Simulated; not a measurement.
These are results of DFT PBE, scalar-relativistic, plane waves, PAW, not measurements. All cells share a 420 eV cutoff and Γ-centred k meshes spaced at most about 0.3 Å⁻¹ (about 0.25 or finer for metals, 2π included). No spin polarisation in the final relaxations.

These are static total energies at zero pressure.

Two relaxed structures of Ti₂Al₃N₅:

A. Space group I4/mmm (No. 139), tetragonal, a = 2.924 Å, c = 20.941 Å. Ti has 6 N at 2.07–2.21 Å, 8 Ti at 2.90–2.92 Å and 4 Al at 3.02 Å; Al on a site of symmetry 4mm has 6 N at 2.02–2.07 Å, 8 Al at 2.89–2.92 Å and 4 Ti at 3.02 Å; Al on a site of symmetry 4/mmm has 6 N at 2.01–2.07 Å; N on a site of symmetry 4mm is surrounded by 5 Al at 2.01–2.07 Å and 1 Ti at 2.21 Å; N on a site of symmetry 4/mmm is surrounded by 6 Al at 2.02–2.07 Å; 1 more site not described.

B. Space group I4/mmm (No. 139), tetragonal, a = 2.930 Å, c = 21.019 Å. Around Ti lie 6 N at 2.07–2.16 Å, 4 Ti at 2.93 Å and 8 Al at 2.95–2.97 Å; Al on a site of symmetry 4/mmm has 6 N at 2.07–2.12 Å, 4 Al at 2.93 Å and 8 Ti at 2.95 Å; Al on a site of symmetry 4mm has 6 N at 2.01–2.11 Å, 8 Al at 2.91–2.93 Å and 4 Ti at 2.97 Å; N on a site of symmetry 4/mmm is surrounded by 4 Al at 2.07 Å and 2 Ti at 2.10 Å; N on a site of symmetry 4mm is surrounded by 4 Ti at 2.07 Å and 2 Al at 2.11–2.12 Å; 1 more site not described.

Task: Which placement of the atoms is lower in energy, and by how much?

Result: A is lower, by 96 meV/atom. The two share one framework of sites and differ in which element sits where. A has Ti and Al ordered on rock salt sites, space group I4/mmm (No. 139), 9.0 Å³/atom and no gap on its mesh; B has Ti and Al ordered on rock salt sites, space group I4/mmm (No. 139), 9.0 Å³/atom and no gap. Counting N atoms around Al and Ti (those within 1.25 times the shortest such distance or 1.15 times the sum of covalent radii, 1.27 where that leaves under three), A and B both have Ti 6, Al 6. Both come from invented guesses.

Cells relaxed within their symmetry can be saddle points.

Timing: of two of the runs behind this (PBE cell relaxation; inputs of 10 atoms), the shorter took 66 s of wall time and the longer 1.7 min, on 4 threads of Arm Neoverse V1 or Intel Xeon 6975P-C (Granite Rapids). Launch command: `dft run input.yaml --threads 4 --pin off --max-ram 8192MiB --backend cpu --events-out ev --progress --plain --runs-dir out`. The hosts were shared with other jobs. The program was a development build.
